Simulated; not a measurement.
A field-response calculation (clamped ions) of MgSe (zincblende) with the program, at the level r2SCAN. The cell was relaxed beforehand with r2SCAN.

```yaml
crystal:
  lattice:
    - [0.0, 2.9735414867, 2.9735414867]
    - [2.9735414867, 0.0, 2.9735414867]
    - [2.9735414867, 2.9735414867, 0.0]
  atoms:
    - { symbol: Mg, position: [0.0, 0.0, 0.0] }
    - { symbol: Se, position: [0.25, 0.25, 0.25] }
kpoints:
  mp_grid: { grid: [6, 6, 6] }
hamiltonian:
  xc: r2scan
scf:
  occupations: { method: fixed }
dielectric: {}
```

In the abridged output below, numbers in square brackets stand for lines, or ends of lines, that were taken out.
```
Functional definition: r2SCAN
Crystal: 2 atoms, lattice volume = 52.584 Å³
Basis set: ecut = 500 eV, 1363 PW (Γ)
Bands: 17, of which v1, the nominal top of the filled ones, is band 13 counted from 1 (12 counted from 0)
Symmetry: 24 space group operations
k-points: 46 of 216 (irreducible under 4 space group operations, time reversal used)
SCF 1 converged in 7 iterations: F = -7407.467495 eV  dr2 = 5.20e-11
SCF 1 converged in 3 iterations: F = -7407.466198 eV  dr2 = 4.94e-8
SCF converged after 7 iterations
Free energy (F): -7407.467495 eV
Fermi energy:    3.855239 eV
--- Per-component energies (eV) ---
  E_band       = -800.788476
  E_kinetic    = 195.618134
  E_local      = -4411.769557
  E_nonlocal   = -500.591830
  E_hartree    = 1945.142752
  E_xc         = -126.506787
  E_vxc        = -146.494743
  E_paw        = -2220.860701
  E_vpaw       = 164.364325
  E_vtau       = 7.800073
  E_ewald      = -2286.708322
  E_core_change = -1.790978
--- Dielectric response (ions clamped): 3 representative field directions + reference, inside a basis on a mesh of 216 k-points ---
  ε∞ (high-frequency dielectric tensor):
[1]
  Born effective charges Z* (e; rows j = field, columns β = displacement):
    site 0:
[2]
    site 1:
[3]
  ε∞ is read to err by 1.1e-2, Z* by 1.7e-2 e
```

Task: Give the withheld lines. They hold ε∞ (with the ionic part, where printed), the Born charges.

Result:
```
[1]
        4.239182     0.000000     0.000000
        0.000000     4.239182     0.000000
        0.000000     0.000000     4.239182
[2]
         1.89381    0.00000    0.00000
         0.00000    1.89381    0.00000
         0.00000    0.00000    1.89381
[3]
        -1.89381    0.00000    0.00000
         0.00000   -1.89381    0.00000
         0.00000    0.00000   -1.89381
```

ε∞: 4.24 in all directions. Born charges, averaged over directions: Mg +1.89, Se -1.89 e.

Command: `dft run input.yaml --threads 2 --pin off --max-ram 2211MiB --backend cpu --events-out ev --progress --plain --runs-dir out`.

Task: It ran on 2 threads of Intel(R) Xeon(R) Platinum 8375C CPU @ 2.90GHz (Ice Lake), with other jobs on the host, load about 0.5 per core. About how long did it take, and how much host memory at the peak?

Result: About 38 s, with a peak of 0.88 GiB.

These are computed values for a spin-unpolarised cell that may be hypothetical; none is a measurement.
